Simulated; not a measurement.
Space group P4/mmm (No. 123). a = 2.974 Å, b = 2.974 Å, c = 4.174 Å, α = 90.00°, β = 90.00°, γ = 90.00°
| atom | site | symmetry | x | y | z |
| --- | --- | --- | --- | --- | --- |
| Mo | 1a | 4/mmm | 0.0000 | 0.0000 | 0.0000 |
| Mo | 1d | 4/mmm | 0.5000 | 0.5000 | 0.5000 |
| N | 1c | 4/mmm | 0.5000 | 0.5000 | 0.0000 |

Equation of state of this Mo2N structure (not necessarily the ground state), with shape and atoms relaxed at each volume where symmetry leaves them free. It has no gap at any of these volumes. These are results of DFT PBE, scalar-relativistic, plane waves, PAW, not measurements.

Settings: cutoff 420 eV, Γ-centred mesh 16×16×12 on the computed 3-atom cell, Gaussian smearing of 0.10 eV; no spin polarisation.

```csv
V (Å³/atom),E − E(largest V) (meV/atom),P (GPa)
10.827,113.66,51.57
11.196,14.11,35.36
11.565,-51.02,21.61
11.934,-86.92,9.93
12.303,-98.00,0.03
12.672,-88.02,-8.38
13.041,-60.19,-15.50
13.533,0.00,-23.32
```

Fit a third-order Birch–Murnaghan equation, E = E0 + (9V0B0/16)·[(x − 1)³B0' + (x − 1)²(6 − 4x)] with x = (V0/V)^(2/3), to E(V).

V0 = 12.30 Å³/atom, B0 = 304 GPa, B0' = 4.4.

Spin polarisation was left out, and a magnetic state may lie lower.

The cell was found from a structure generator's guess, not taken from experiment.

Time and hardware: one of the runs behind this, the PBE cell relaxation (3 atoms in its input), took 26 s of wall time on one thread of Arm Neoverse V2, with a peak memory of 0.5 GiB. Launch command: `dft run input.yaml --threads 1 --pin off --max-ram 3072MiB --backend cpu --events-out ev --progress --plain --runs-dir out`. The host was shared with other jobs. The program was a development build.
